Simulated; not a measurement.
# Cd₅HgO₆: stable or not

It was reached by relaxing an invented guess, and it needn't be the stable form of this composition.

All numbers below come from DFT PBE, scalar-relativistic, plane waves, PAW. Cutoff 420 eV, Γ-centred 8×8×8 mesh (12-atom cell), Gaussian smearing of 0.10 eV, no spin polarisation.

```cif
data_structure
_symmetry_space_group_name_H-M 'Cmmm'
_symmetry_Int_Tables_number 65
_cell_length_a 4.7795
_cell_length_b 14.4965
_cell_length_c 4.7757
_cell_angle_alpha 90.000
_cell_angle_beta 90.000
_cell_angle_gamma 90.000
_cell_volume 330.89
loop_
_atom_site_label
_atom_site_type_symbol
_atom_site_symmetry_multiplicity
_atom_site_Wyckoff_symbol
_atom_site_fract_x
_atom_site_fract_y
_atom_site_fract_z
_atom_site_occupancy
Cd1 Cd 4 i 0.00000 0.16803 0.00000 1
Cd2 Cd 2 b 0.50000 0.00000 0.00000 1
Cd3 Cd 4 j 0.50000 0.16626 0.50000 1
Hg1 Hg 2 d 0.00000 0.00000 0.50000 1
O1 O 4 j 0.50000 0.32831 0.50000 1
O2 O 2 c 0.50000 0.00000 0.50000 1
O3 O 4 i 0.00000 0.33527 0.00000 1
O4 O 2 a 0.00000 0.00000 0.00000 1
```

The zero of energy is the elements' standard structures at the same level (O₂ as a molecule); no fitted shifts are applied. The references include crystalline Hg.

Question: These tests were run: energy against the elements; random kick, then relaxation without symmetry; phonons at Γ. What do they show?

Answer:

```tsv
test	result
energy against the elements	−0.86 eV/atom
random kick, then relaxation without symmetry	returns
phonons at Γ	lowest optical mode 66 cm⁻¹
```

It fails none of these tests. Other phases of the system weren't compared here, so this isn't yet thermodynamic stability. Phonons away from Γ weren't computed.

These runs have no spin–orbit coupling, which can matter for Hg. The kick test ran on a coarse mesh. The run for the phonons used an 8×8×8 k mesh and Fermi–Dirac smearing of 0.15 eV.

Wall-clock times, where recorded: PBE single point (12 atoms), 4.2 s; PBE cell relaxation (12 atoms), 52 s; PBE phonon run, 19 min. They ran on 4 threads of Intel Xeon Platinum 8488C (Sapphire Rapids). Launch command: `dft run input.yaml --threads 4 --pin off --max-ram 8192MiB --backend cpu --events-out ev --progress --plain --runs-dir out`. Each time covers all that its run computed. The hosts were shared, and the program was a development build.
